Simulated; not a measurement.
Ge: pressure against volume per atom

Density functional stress and forces at fixed atoms, pressure and stress positive in compression, spin-unpolarised plane waves. The results are calculated, by an electronic-structure code.

Cell of the first row (space group P6_3/mmc, No. 194):
```
CELL_PARAMETERS angstrom
3.83770 0.00000 0.00000
-1.91890 3.32360 0.00000
0.00000 0.00000 6.32910
ATOMIC_POSITIONS crystal
Ge 0.33333 0.66667 0.00064
Ge 0.66667 0.33333 0.50064
Ge 0.33333 0.66667 0.37436
Ge 0.66667 0.33333 0.87436
```

Settings of every row: periodic directions 3; functional PBE; spin orbit no; potentials PAW; wave cutoff 420 eV; k mesh 12x12x4; smearing width 0.02 eV.

Limits: the cell comes from a prototype or a list of computed structures and needn't be the stable phase.

Limits of some rows: metal, k mesh may be coarse (row 3, 4, 5, 6, 7, 8, 9, 10, 11).

| row | volume per atom (Å³) | pressure (GPa) |
| --- | --- | --- |
| 1 | 20.182 | ? |
| 2 | 20.819 | 11.2 |
| 3 | 21.143 | 9.57 |
| 4 | 21.47 | 8.05 |
| 5 | 22.133 | 5.31 |
| 6 | 22.811 | 2.99 |
| 7 | 23.502 | 0.95 |
| 8 | 24.207 | -0.81 |
| 9 | 24.926 | -2.32 |
| 10 | 25.659 | -3.62 |
| 11 | 26.407 | -4.72 |

Question: what pressure should row 1 give?

Worked fit of pressure. Take u = (V_r/V)^(2/3) − 1 with V_r = 23.157 Å³ an atom, which is twice the finite (Eulerian) strain; such expansions in the strain, on which the Birch-Murnaghan equation of state is built, carry the rest volume and the bulk modulus. The shown rows have u = 0.07353, 0.06254, 0.05172, 0.03061, 0.01009, -0.00981, -0.02913, -0.04789, -0.06611, -0.08383. Least squares give pressure = 1.914 + 101.98 × u + 302.8 × u² + 372 × u³ GPa; a parabola predicts inner rows, each left out in turn, worse (root mean square 0.04 against 0.015 GPa). The rows lie off it by 0.00, 0.00, 0.00, -0.02, 0.02, 0.01, 0.00, 0.00, -0.01, 0.01. The pressure vanishes at u = -0.0199, or V = 23.87 Å³ an atom, and there the bulk modulus with atoms relaxed is B = −V dP/dV = (2/3)(1 + u) dP/du = 59 GPa. The withheld row has u = 0.096, so the fit gives 1.914 + 101.98 × (0.096) + 302.8 × (0.096)² + 372 × (0.096)³ = 14.82 GPa.

The calculation gave 14.8 GPa. The fit lies 0.02 GPa (0.1 % of the column's range) above it; its largest miss of a shown row is 0.02 GPa. This row lies beyond the range of the fit.

Wall-clock times with 4 atoms in the input: PBE single point (10 runs), 3 to 5.3 s each on 2 to 4 threads; PBE band structure, 7.4 s on 2 threads. They ran on AMD EPYC 7R13 (Zen 3) or Arm Neoverse V2 (where recorded). Launch command of the longest: `dft run input.yaml --threads 2 --pin off --max-ram 2211MiB --backend cpu --events-out ev --progress --plain --runs-dir out`. The times give a sense of scale, and aren't a controlled comparison. Some hosts were shared with other jobs. The program was a development build.
